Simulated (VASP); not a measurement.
# CdS: relaxation with set parts of the cell free, by free to move

CdS, P1 (no. 1), 8 atoms in the cell. AM05, constrained relaxation; PAW potentials Cd, S (PBE set).

| Free to move | Volume (Å³/atom) | Pressure in a fresh run at the final cell (GPa) | Pressure printed at the end of the relaxation (GPa) | Ionic steps, all stages | Electronic steps, all stages |
|---|---|---|---|---|---|
| atoms | 25.210 | -0.62 | -0.62 | 18 | 129 |
| atoms, shape and volume | 24.928 | 0.01 | 0.01 | 20 | 159 |
| atoms and shape at fixed volume | 25.210 | -0.61 | -0.61 | 17 | 132 |
| shape alone | 25.210 | -0.56 | -0.57 | 13 | 95 |
| shape and volume | 24.965 | 0.01 | -0.01 | 15 | 110 |
| volume alone | 24.985 | 0.00 | 0.00 | 5 | 61 |
| atoms and volume | 24.929 | 0.01 | 0.01 | 18 | 145 |
| atoms and the z components of the lattice | 25.002 | -0.14 | -0.14 | 15 | 117 |
| atoms and the x and y components of the lattice | 24.942 | -0.02 | -0.02 | 17 | 141 |
| atoms and the y and z components of the lattice | 24.951 | -0.05 | -0.05 | 16 | 130 |

Limits: the start was distorted on purpose (random strain, atoms moved at random), so the space group given is the start's and not the crystal's.

## Input of the first row

INCAR.step1:
```
PREC     = Accurate       # precision mode
ENCUT    = 400            # plane-wave cutoff, eV
EDIFF    = 1E-6           # SCF threshold, eV
ISMEAR   = 0              # smearing method
SIGMA    = 0.05           # smearing width, eV
LREAL    = False          # projectors in reciprocal space
LASPH    = True           # aspherical terms in the spheres
NELM     = 100            # most SCF steps
ALGO     = Normal         # electronic algorithm
LWAVE    = False          # write WAVECAR
LCHARG   = False          # write CHGCAR
GGA      = AM             # functional
IBRION   = 2              # ionic algorithm
NSW      = 80             # ionic steps
ISIF     = 2              # what is computed and relaxed
EDIFFG   = -0.01          # ionic threshold
POTIM    = 0.5            # step
ISYM     = 0            
KPAR     = 4             
```

INCAR.step3, as INCAR.step1 but for:
```
- IBRION = 2
- NSW = 80
- EDIFFG = -0.01
- POTIM = 0.5
+ NSW = 0
```

KPOINTS:
```
k-points
0
Gamma
  3 3 3
```

POSCAR.step1:
```
CdS
1.0
    5.8531580000     -0.0140440000     -0.0060230000
   -0.0140440000      5.8858090000      0.0299670000
   -0.0060230000      0.0299670000      5.8542660000
Cd S
4 4
Direct
    0.0051080000      0.0032890000      0.0007080000
   -0.0079480000      0.5039520000      0.5016260000
    0.4981190000      0.0013840000      0.5009780000
    0.5047000000      0.4970080000      0.0024200000
    0.2465400000      0.2454930000      0.2442740000
    0.2571130000      0.7470970000      0.7457750000
    0.7461800000      0.2447460000      0.7481560000
    0.7501890000      0.7570300000      0.2560630000
```

POSCAR.step3:
```
CdS
1.0
    5.8531580000     -0.0140440000     -0.0060230000
   -0.0140440000      5.8858090000      0.0299670000
   -0.0060230000      0.0299670000      5.8542660000
Cd S
4 4
Direct
    0.0011166156      0.9997909312      0.9994188751
    0.0009608918      0.4998081572      0.4995746143
    0.5009475019      0.9999055873      0.4994188422
    0.5011640200      0.4997671601      0.9996573733
    0.2489641415      0.2502080541      0.2505482728
    0.2490052560      0.7501377250      0.7504681215
    0.7489034669      0.2500673712      0.7504394241
    0.7489391063      0.7503140140      0.2504744767
```

Commands (each step's output is kept before the next begins):
```
cat potpaw_PBE.64/Cd/POTCAR potpaw_PBE.64/S/POTCAR > POTCAR
cp INCAR.step1 INCAR
cp POSCAR.step1 POSCAR
mpirun -np 4 vasp_std > vasp.out
cp CONTCAR POSCAR
mpirun -np 4 vasp_std > vasp.out
# POSCAR: the CONTCAR of the step before
cp INCAR.step3 INCAR
cp POSCAR.step3 POSCAR
mpirun -np 4 vasp_std > vasp.out
```

Changes of the last row against the first:
```
(steps 1 and 2)
- ISIF = 2
+ ISIF = 3
+ LATTICE_CONSTRAINTS = .FALSE. .TRUE. .TRUE.
```

VASP 6.6.1 took 282 s on 4 cores (Intel Xeon Platinum 8259CL @ 2.50GHz (Skylake/Cascade Lake)), a shared host.
